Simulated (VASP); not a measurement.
# Si4W (P6/mmm) in VASP: reference runs

How does Si4W come out in PBE? The cell is run as given.

Program: VASP 6.6.1. These are calculated values, not measurements. Logs are shortened: lines on timing, memory, paths and dates and some standing lists are left out, and cuts for length are marked.

### 1 The structure

It takes space group P6/mmm (No. 191, hexagonal). Conventional cell: a = 4.454 Å, b = 4.454 Å, c = 4.531 Å, α = 90.00°, β = 90.00°, γ = 120.00°. Si (site symmetry 3m) has 1 Si at 1.65 Å as nearest neighbours. W (site symmetry 6/mmm) has 12 Si at 2.70 Å as nearest neighbours.

The cell was built by a generator and needn't be a form met in nature.

### 2 Single point, PBE

File INCAR:

```
SYSTEM = Si4W
  PREC = Accurate
  ENCUT = 520
  EDIFF = 1E-7
  ISMEAR = -1
  SIGMA = 0.05
  LREAL = .False.
  LASPH = .True.
  NELM = 80
  ALGO = Normal
  ISIF = 2
  LWAVE = .False.
  LCHARG = .True.
  GGA = PE
  LELF = .True.
  LVHAR = .True.
  NBANDS = 23
```

File KPOINTS:

```
regular mesh
0
Gamma
  7 7 6
  0 0 0
```

File POSCAR:

```
Si4W
1.0
    4.4539752800      0.0000000000      0.0000000000
   -2.2269876400      3.8572557400      0.0000000000
    0.0000000000      0.0000000000      4.5313977100
Si W
4 1
Direct
    0.3333333300      0.6666666700      0.8179659200
    0.3333333300      0.6666666700      0.1820340800
    0.6666666700      0.3333333300      0.1820340800
    0.6666666700      0.3333333300      0.8179659200
    0.0000000000      0.0000000000      0.0000000000
```

Potentials or basis: VASP PAW PBE potentials, release 64 (Si, W_sv).

Run with:

```sh
$ cat potpaw_PBE.64/Si/POTCAR potpaw_PBE.64/W_sv/POTCAR > POTCAR
$ mpirun -np 1 vasp_std > vasp.out
```

OUTCAR:

```text
SYSTEM = Si4W
   PREC = Accurate
   ENCUT = 520
   EDIFF = 1E-7
   ISMEAR = -1
   LREAL = .False.
   LASPH = .True.
   NELM = 80
   ISIF = 2
   GGA = PE

 ion  position               nearest neighbor table
   1  0.333  0.667  0.818-   2 1.65   4 2.57   4 2.57   4 2.57   5 2.70   5 2.70   5 2.70   2 2.88
                             3 3.06   3 3.06   3 3.06
   2  0.333  0.667  0.182-   1 1.65   3 2.57   3 2.57   3 2.57   5 2.70   5 2.70   5 2.70   1 2.88
                             4 3.06   4 3.06   4 3.06
   3  0.667  0.333  0.182-   4 1.65   2 2.57   2 2.57   2 2.57   5 2.70   5 2.70   5 2.70   4 2.88
                             1 3.06   1 3.06   1 3.06
   4  0.667  0.333  0.818-   3 1.65   1 2.57   1 2.57   1 2.57   5 2.70   5 2.70   5 2.70   3 2.88
                             2 3.06   2 3.06   2 3.06
   5  0.000  0.000  0.000-   1 2.70   2 2.70   3 2.70   4 2.70   1 2.70   2 2.70   3 2.70   4 2.70
                             3 2.70   4 2.70   1 2.70   2 2.70

  LATTYP: Found a hexagonal cell.
 ALAT       =     4.4539752800
 C/A-ratio  =     1.0173827705

  Lattice vectors:

 A1 = (   4.4539752800,   0.0000000000,   0.0000000000)
 A2 = (  -2.2269876400,   3.8572557400,   0.0000000000)
 A3 = (   0.0000000000,   0.0000000000,   4.5313977100)

Analysis of symmetry for initial positions (statically):
=====================================================================
 Subroutine PRICEL returns:
 Original cell was already a primitive cell.

 Routine SETGRP: Setting up the symmetry group for a
 hexagonal supercell.

 Subroutine GETGRP returns: Found 24 space group operations
 (whereof 24 operations were pure point group operations)
 out of a pool of 24 trial point group operations.

The static configuration has the point symmetry D_6h.

Analysis of symmetry for dynamics (positions and initial velocities):
=====================================================================
 Subroutine PRICEL returns:
 Original cell was already a primitive cell.

 Routine SETGRP: Setting up the symmetry group for a
 hexagonal supercell.

 Subroutine GETGRP returns: Found 24 space group operations
 (whereof 24 operations were pure point group operations)
 out of a pool of 24 trial point group operations.

The dynamic configuration has the point symmetry D_6h.

 Subroutine INISYM returns: Found 24 space group operations
 (whereof 24 operations are pure point group operations),
 and found     1 'primitive' translations

[... 94 lines left out ...]
   ISPIN  =      1    spin polarized calculation?
   LNONCOLLINEAR =      F non collinear calculations
   LSORBIT =      F    spin-orbit coupling
   LASPH  =      T    aspherical Exc in radial PAW
   ENCUT  =  520.0 eV  38.22 Ry    6.18 a.u.   8.28  8.28  8.43*2*pi/ulx,y,z
   NELM   =     80;   NELMIN=  2; NELMDL= -5     # of ELM steps
   EDIFF  = 0.1E-06   stopping-criterion for ELM
   LREAL  =      F    real-space projection
   EDIFFG = 0.1E-05   stopping-criterion for IOM
   NSW    =      0    number of steps for IOM
   IBRION =     -1    ionic relax: 0-MD 1-quasi-New 2-CG
   NFREE  =      0    steps in history (QN), initial steepest desc. (CG)
   ISIF   =      2    stress and relaxation
   ISYM   =      2    0-nonsym 1-usesym 2-fastsym
   POTIM  = 0.5000    time-step for ionic-motion
   TEBEG  =    0.0;   TEEND  =   0.0 temperature during run
   PSTRESS=    0.0 pullay stress
   NELECT =      30.0000    total number of electrons
   NUPDOWN=      -1.0000    fix difference up-down
   EMIN   =  10.00;   EMAX   =-10.00  energy-range for DOS
   EFERMI =   0.00;   METHOD = LEGACY
   ISMEAR =    -1;   SIGMA  =   0.05  broadening in eV -4-tet -1-fermi 0-gaus
   EFERMI_NEDOS =   21; number of points for ismear=-14 and -15
   IALGO  =     38    algorithm
   IMIX   =      4    mixing-type and parameters
     AMIX     =   0.40;   BMIX     =  1.00
     AMIX_MAG =   1.60;   BMIX_MAG =  1.00
  volume/ion in A,a.u.               =      15.57       105.07
  Fermi-wavevector in a.u.,A,eV,Ry     =   1.191322  2.251272 19.310038  1.419248
  Thomas-Fermi vector in A             =   2.327386
   LORBIT       =      0    0 simple, 1 ext, 2 COOP (PROOUT), +10 PAW based schemes
   GGA     = PE    functional components
   LHFCALC =     F    Hartree Fock is set to
   AEXX    =    0.0000 exact exchange contribution
   IVDW    =     0    specifies the selected vdW correction
   LEPSILON=     F    determine dielectric tensor
   LRPA    =     F    only Hartree local field effects (RPA)
 non-spin polarized calculation
  energy-cutoff  :      520.00
  volume of cell :       77.85
 maximum number of plane-waves:      2114
 NGX is ok and might be reduce to    36
   NGX = 17   NGY = 17   NGZ = 17

 number of electron      30.0000000 magnetization

 Free energy of the ion-electron system (eV)
  ---------------------------------------------------
  ext. energy  EPLUGINS =         0.00000000
  ---------------------------------------------------
  free energy    TOTEN  =       -20.72774126 eV

  energy without entropy =      -20.70993118  energy(sigma->0) =      -20.71883622

 E-fermi :   8.8827     XC(G=0): -11.1029

 val. band max:        8.8814286257   @ k =   0.4286   0.1429   0.3333
 cond. band min:       8.9067205192   @ k =   0.2857   0.2857   0.3333
 fundamental gap:      0.0252918934
 Fermi energy:         8.8827107489

 k-point     1 :       0.0000    0.0000    0.0000
  band No.  band energies     occupation
      1     -65.1520      2.00000
      2     -29.4337      2.00000
      3     -29.4337      2.00000
      4     -29.2895      2.00000
      5      -5.6795      2.00000
      6       1.2822      2.00000
[... 613 lines left out ...]
     22      13.7892      0.00000
     23      14.6111      0.00000

 [... further k-points ...]
[... 5 lines left out ...]
  --------------------------------------------------------------------------------------
  -------------------------------------------------------------------------------------
  Total       -1.1888872     -1.1888872     81.9329092      0.0000000     -0.0000000      0.0000000
  in kB      -24.4676823    -24.4676823   1686.2056521      0.0000000     -0.0000000      0.0000000
  external PRESSURE =     545.7567625 kB  Pullay stress =       0.0000000 kB

 VOLUME and BASIS-vectors are now :
 -----------------------------------------------------------------------------
  energy-cutoff  :      520.00
  volume of cell :       77.85
      direct lattice vectors                 reciprocal lattice vectors
     4.453975280  0.000000000  0.000000000     0.224518534  0.129625836  0.000000000
    -2.226987640  3.857255740  0.000000000     0.000000000  0.259251672  0.000000000
     0.000000000  0.000000000  4.531397710     0.000000000  0.000000000  0.220682461

 POSITION                                       TOTAL-FORCE (eV/Angst)
 -----------------------------------------------------------------------------------
     -0.00000      2.57150      3.70653         0.000000      0.000000    -26.675788
     -0.00000      2.57150      0.82487        -0.000000      0.000000     26.675788
      2.22699      1.28575      0.82487         0.000000     -0.000000     26.675788
      2.22699      1.28575      3.70653         0.000000      0.000000    -26.675788
      0.00000      0.00000      0.00000         0.000000      0.000000     -0.000000
 -----------------------------------------------------------------------------------
    total drift:                               -0.000000      0.000000      0.000000

  FREE ENERGIE OF THE ION-ELECTRON SYSTEM (eV)
  ---------------------------------------------------
  free  energy   TOTEN  =       -20.7277412613 eV

  energy  without entropy=      -20.7099311822  energy(sigma->0) =      -20.71883622
```

OSZICAR:

```text
N       E                     dE             d eps       ncg     rms          rms(c)
DAV:   1     0.188081010280E+03    0.18808E+03   -0.13765E+04  1472   0.124E+03
DAV:   2    -0.166431248441E+02   -0.20472E+03   -0.19506E+03  1649   0.309E+02
DAV:   3    -0.259944176761E+02   -0.93513E+01   -0.90121E+01  1942   0.581E+01
DAV:   4    -0.262024118678E+02   -0.20799E+00   -0.20725E+00  1724   0.892E+00
DAV:   5    -0.262071357587E+02   -0.47239E-02   -0.47222E-02  1966   0.139E+00    0.243E+01
DAV:   6    -0.220210594595E+02    0.41861E+01   -0.27306E+01  1647   0.278E+01    0.881E+00
DAV:   7    -0.209393887279E+02    0.10817E+01   -0.10409E+01  1672   0.167E+01    0.785E+00
DAV:   8    -0.207404350976E+02    0.19895E+00   -0.62011E-01  1802   0.478E+00    0.307E+00
DAV:   9    -0.207299307072E+02    0.10504E-01   -0.86772E-02  1815   0.165E+00    0.531E-01
DAV:  10    -0.207278429283E+02    0.20878E-02   -0.90761E-03  1754   0.536E-01    0.281E-01
DAV:  11    -0.207278737366E+02   -0.30808E-04   -0.19436E-03  1761   0.235E-01    0.135E-01
DAV:  12    -0.207277479768E+02    0.12576E-03   -0.22187E-04  1760   0.899E-02    0.490E-02
DAV:  13    -0.207277431210E+02    0.48558E-05   -0.68326E-05  1844   0.429E-02    0.395E-02
DAV:  14    -0.207277413340E+02    0.17870E-05   -0.94341E-06  1760   0.196E-02    0.686E-03
DAV:  15    -0.207277411753E+02    0.15877E-06   -0.86831E-07  1917   0.531E-03    0.989E-04
DAV:  16    -0.207277412779E+02   -0.10262E-06   -0.31447E-08  1058   0.109E-03    0.654E-04
DAV:  17    -0.207277412613E+02    0.16580E-07   -0.71716E-09   918   0.575E-04
   1 F= -.20727741E+02 E0= -.20718836E+02  d E =-.178101E-01
```

It took 59 s on 1 thread of Intel Xeon Platinum 8375C at 2.90GHz (Ice Lake), shared host; peak memory 0.22 GiB.

Results:

- Free energy: -20.7277 eV
- Pressure: 54.6 GPa
- Largest force: 26.676 eV/Å
- Band gap on the k mesh: none (metal or under the smearing width)

Forces in eV/Å, atoms in the order of the input:
```
Si    0.000   0.000 -26.676
Si    0.000   0.000  26.676
Si    0.000   0.000  26.676
Si    0.000   0.000 -26.676
W     0.000   0.000   0.000
```

Levels at points of the mesh, in eV from the Fermi level:
```
           k point  band 13  band 14  band 15  band 16  band 17  band 18
(0.00, 0.00, 0.00)    -1.32    -1.32     0.38     0.71     1.30     1.30
(0.00, 0.00, 0.50)    -1.20    -1.18    -1.18    -0.62    -0.62     2.55
```

Caveat: the pressure on the cell as given is tens of GPa; forces of over 1 eV/Å show positions far from the minimum, so gaps and moduli don't describe the material at rest. Spin-orbit coupling is left out, which matters for the levels of W.
